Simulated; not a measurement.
Relaxing BW2

All numbers below come from an electronic-structure code, DFT PBE, scalar-relativistic, plane waves, PAW. Cutoff 420 eV, Γ-centred k mesh, Gaussian smearing, no spin polarisation in the final step.

BW2 was placed on the fluorite structure type (Fm-3m, No. 225), with B in place of Ca, W in place of F, at a guessed volume.

```yaml
crystal:
  lattice:
    - [0.00000, 2.63081, 2.63081]
    - [2.63081, 0.00000, 2.63081]
    - [2.63081, 2.63081, 0.00000]
  atoms:
    - { symbol: B, position: [0.00000, 0.00000, 0.00000] }
    - { symbol: W, position: [0.25000, 0.25000, 0.25000] }
    - { symbol: W, position: [0.75000, 0.75000, 0.75000] }
```

Cell and atoms relax at zero pressure; the relaxation can't lower the symmetry of the start. After a coarse first stage the cell is made exact in the group found at 0.06 Å.

The zero of energy is the elements' standard structures at the same level; no fitted shifts are applied.

**Question.** Describe the relaxed structure.

**Answer.** It keeps Fm-3m (No. 225). The result has the fluorite structure. Conventional cell: a = 5.472 Å. B has 8 W at 2.37 Å; around W lie 4 B at 2.37 Å and 6 W at 2.74 Å.

```xyz
3
Lattice="0.0000 2.7361 2.7361 2.7361 0.0000 2.7361 2.7361 2.7361 0.0000" Properties=species:S:1:pos:R:3 pbc="T T T"
B     0.0000    0.0000    0.0000
W     1.3680    1.3680    1.3680
W     4.1041    4.1041    4.1041
```

**Question.** What are its volume, energy, density and gap?

**Answer.** The volume per atom is 13.66 Å³, the density is 15.34 g/cm³ and the energy over the elements is 0.44 eV/atom. The gap on the 14×14×14 mesh is 0 eV (a metal).

The final run used a 14×14×14 mesh on its 3-atom cell and 0.10 eV smearing. The k mesh leaves about 4 meV/atom of noise in metals. Spin–orbit coupling is left out. Symmetry constrained the relaxation, so the result can be a saddle point. The steps took about 29 core-seconds in all.